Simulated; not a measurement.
Os: one input, then a changed one

The cell was built from the sc type and relaxed in the same program, and has space group Pm-3m; it needn't be a known or the stable phase.

First run: DFT, LDA, all-electron LAPW, scalar-relativistic.

Command: `dft run input.yaml --threads 1 --pin off --max-ram 2048MiB --backend cpu --events-out ev --progress --plain --runs-dir out` The run took 27 s on 1 thread of Arm Neoverse V1 (shared host), peak memory 0.42 GiB.

```yaml
crystal:
  lattice:
    - [2.5574094138, 0.0, 0.0]
    - [0.0, 2.5574094138, 0.0]
    - [0.0, 0.0, 2.5574094138]
  atoms:
    - { symbol: Os, position: [0.0, 0.0, 0.0] }
kpoints:
  mp_grid: { grid: [15, 15, 15] }
  band_path:
    path:
      - [0.0, 0.0, 0.0]
      - [0.0, 0.5, 0.0]
      - [0.5, 0.5, 0.0]
      - [0.0, 0.0, 0.0]
      - [0.5, 0.5, 0.5]
      - [0.0, 0.5, 0.0]
      - [0.5, 0.5, 0.5]
      - [0.5, 0.5, 0.0]
    npoints: 5
scf:
  occupations: { method: fermi_dirac, width: 0.05 }
hamiltonian:
  xc: lda
  pseudopotentials: { kind: all_electron, lapw: { basis_error: 0.00025 } }
output:
  forces: true
  stress: true
  eigenvalues: true
```

Result: converged; pressure -13.27 GPa; no gap on the k mesh; 6 SCF iterations.

No spin–orbit coupling, which matters for the heavy atoms here.

The input is then changed:

```diff
@@ -7,5 +7,5 @@
     - { symbol: Os, position: [0.0, 0.0, 0.0] }
 kpoints:
-  mp_grid: { grid: [15, 15, 15] }
+  mp_grid: { grid: [10, 10, 10], shift: [0.5, 0.5, 0.5] }
   band_path:
     path:
@@ -28,3 +28,4 @@
   stress: true
   eigenvalues: true
+accuracy: high
```

**Question.** What does the second run give?

**Answer.** It converged; energy at zero smearing -25.4 meV/atom from the first run; pressure -13.94 GPa; no gap on the k mesh; 6 SCF iterations.

The results part of its log:

```
SCF 1 converged in 6 iterations: F = -469158.416606 eV  dr2 = 1.49e-8
NSCF: frozen V_eff on 36 k-points
SCF converged after 6 iterations
Free energy (F): -469158.416606 eV
Harris-Foulkes:  -469158.416606 eV  (|F-HF|=2.63e-8)
Internal energy: -469158.408025 eV  (E = F + TS)
E sigma→0 (E₀):  -469158.412315 eV
Entropy (-TS):   -0.008581 eV (-8.581 meV/atom)
Fermi energy:    26.296415 eV
--- Per-component energies (eV) ---
  E_band       = -5377.973567
  E_kinetic    = 528863.898609
  E_xc         = -8989.592701
  E_electrostatic = -989032.713933  (all electrons and nuclei)
  E_smearing   = -0.008581  (= −TS)
  E_closure    = 0.000000  (closes the sum)
  E_atoms      = -469147.563741  (free atoms, spherical and without spin; not in F)
  Σ components = -469158.416606   (vs F -469158.416606, Δ=0.00e0)
  Basis errors (estimates in eV, not in F): energy 8.1e-5 per atom: plane waves 7.1e-5 (3.9e-5 summed), levels above the bands 1.7e-158, relativity 1.3e-8, radial functions 1.0e-5, core shells 5.6e-8; eigenvalues (radial functions only) 2.2e-7; not estimated: angular momenta, meshes, grids; target (lapw.basis_error) 2.5e-4; muffin-tin radii Os 1.279 Å
--- Forces (eV/Å), atoms counted from 1 ---
  atom   1  Os     0.00000000     0.00000000     0.00000000
  max |Σ_I F_I| component: 5.26e-31 eV/Å
--- Stress (GPa, compression-positive) ---
      -13.943007      -0.000000       0.000000
       -0.000000     -13.943007       0.000000
        0.000000       0.000000     -13.943007
  P = ⅓ Tr σ = -13.9430 GPa (-139.430 kbar)
--- Band table (eV; the first three rows and the last of 35) ---
  k-point 0: bands = ["-438.4638", "-438.4638", "-438.4638", "-240.5664", "-240.5664", "-240.5664", "-240.5604", "-240.5604", "-60.0529", "-20.5814", "-20.5814", "-20.5814", "-20.5753", "-20.5712", "-20.5712", "-20.5712", "-18.9807", "-18.9775", "-18.9775", "17.1070", "20.5279", "20.5279", "28.3235", "28.3902", "28.3902", "40.9589", "41.3791", "41.3791"]
  k-point 1: bands = ["-438.4638", "-438.4638", "-438.4638", "-240.5664", "-240.5664", "-240.5664", "-240.5604", "-240.5604", "-60.0403", "-20.5820", "-20.5803", "-20.5802", "-20.5757", "-20.5738", "-20.5699", "-20.5699", "-19.1679", "-18.9639", "-18.9619", "17.7076", "20.6676", "21.1953", "27.5995", "27.6388", "28.4401", "38.6942", "42.2120", "42.5142"]
  k-point 2: bands = ["-438.4638", "-438.4638", "-438.4638", "-240.5664", "-240.5664", "-240.5664", "-240.5604", "-240.5604", "-60.0198", "-20.5829", "-20.5791", "-20.5790", "-20.5789", "-20.5764", "-20.5673", "-20.5673", "-19.4649", "-18.9385", "-18.9366", "18.6285", "20.9047", "22.4853", "26.6120", "26.6306", "28.5433", "36.1278", "43.7105", "43.7205"]
  k-point 34: bands = ["-438.4638", "-438.4638", "-438.4638", "-240.5664", "-240.5664", "-240.5664", "-240.5604", "-240.5604", "-59.8574", "-20.5903", "-20.5903", "-20.5903", "-20.5826", "-20.5698", "-20.5698", "-20.5697", "-19.6911", "-19.6886", "-19.6886", "21.1067", "21.2431", "21.2431", "30.5159", "30.5159", "34.9402", "36.0510", "38.0300", "38.0300"]
```
